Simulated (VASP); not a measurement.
Crystal: InGaAs2.

```xyz
16
Lattice="0.0000 5.8555 5.8555 5.8555 0.0000 5.8555 5.8555 5.8555 0.0000" Properties=species:S:1:pos:R:3 pbc="T T T"
In    0.0000    0.0000    0.0000
In    2.9278    0.0000    2.9278
In    2.9278    2.9278    5.8555
In    5.8555    5.8555    5.8555
Ga    2.9278    2.9278    0.0000
Ga    5.8555    2.9278    2.9278
Ga    0.0000    2.9278    2.9278
Ga    2.9278    5.8555    2.9278
As    1.4639    1.4639    1.4639
As    4.3916    4.3916    1.4639
As    4.3916    1.4639    4.3916
As    7.3194    4.3916    4.3916
As    1.4639    4.3916    4.3916
As    4.3916    7.3194    4.3916
As    4.3916    4.3916    7.3194
As    7.3194    7.3194    7.3194
```

The cell comes from a database or a generator and needn't be the stable form of this composition.

- Program: VASP 6.6.1
- Task: relaxation of cell and atoms
- Functional: PBEsol
- Potentials or basis: VASP PAW PBE potentials, release 64 (In_d, Ga_d, As)
- Cutoff: 520 eV
- k mesh: 4 × 4 × 4
- Occupations: gaussian, width 0.03 eV
- Spin: no spin polarisation

At the start: pressure 1.6 GPa; volume 25.10 Å³/atom.

Question: How do energy, volume and symmetry change on relaxing?

Answer: Over 9 steps the energy falls by 36.0 meV/atom and the volume is 25.43 Å³/atom (+1.3 %); space group Ima2 (No. 46, to 0.05 Å).

Step by step:
```
step  energy change (eV)  largest force (eV/Å)  pressure (GPa)  volume (Å³)
   1              0.0000                1.3703            1.60       401.53
   2             -0.4478                0.5270           -1.10       416.24
   3             -0.4627                0.3859           -1.59       419.55
   4             -0.5718                0.1160           -0.01       407.12
   5             -0.5718                0.1139            0.04       406.95
   6             -0.5746                0.0466            0.03       407.00
   7             -0.5751                0.0305            0.00       407.03
   8             -0.5751                0.0329           -0.01       407.03
   9             -0.5753                0.0082           -0.01       406.89
```

Final structure:
```
CELL_PARAMETERS angstrom
0.00000 5.88356 5.88356
5.87272 -0.00221 5.88577
5.87272 5.88577 -0.00221
ATOMIC_POSITIONS crystal
In 0.99996 0.00110 0.99898
In 0.00075 0.49925 0.99925
In 0.50075 0.49925 0.99925
In 0.49996 0.49898 0.50110
Ga 0.00010 0.99990 0.49990
Ga 0.99985 0.49991 0.50039
Ga 0.49985 0.00039 0.99991
Ga 0.50010 0.99990 0.49990
As 0.13498 0.11507 0.13482
As 0.12957 0.12973 0.61113
As 0.11965 0.61985 0.14085
As 0.11513 0.63482 0.61507
As 0.61513 0.11507 0.13482
As 0.62957 0.11113 0.62973
As 0.61965 0.64085 0.11985
As 0.63498 0.63482 0.61507
```

Caveat: the PAW data sets were made with another functional, which shifts forces and pressure a little.

The PBEsol cell relaxation behind this (16 atoms in its input) needed 1.9 h of wall time on one MPI rank of Intel Xeon Platinum 8559C (Emerald Rapids). Command: `mpirun -np 1 vasp_std > vasp.out`. The host was shared with other jobs.
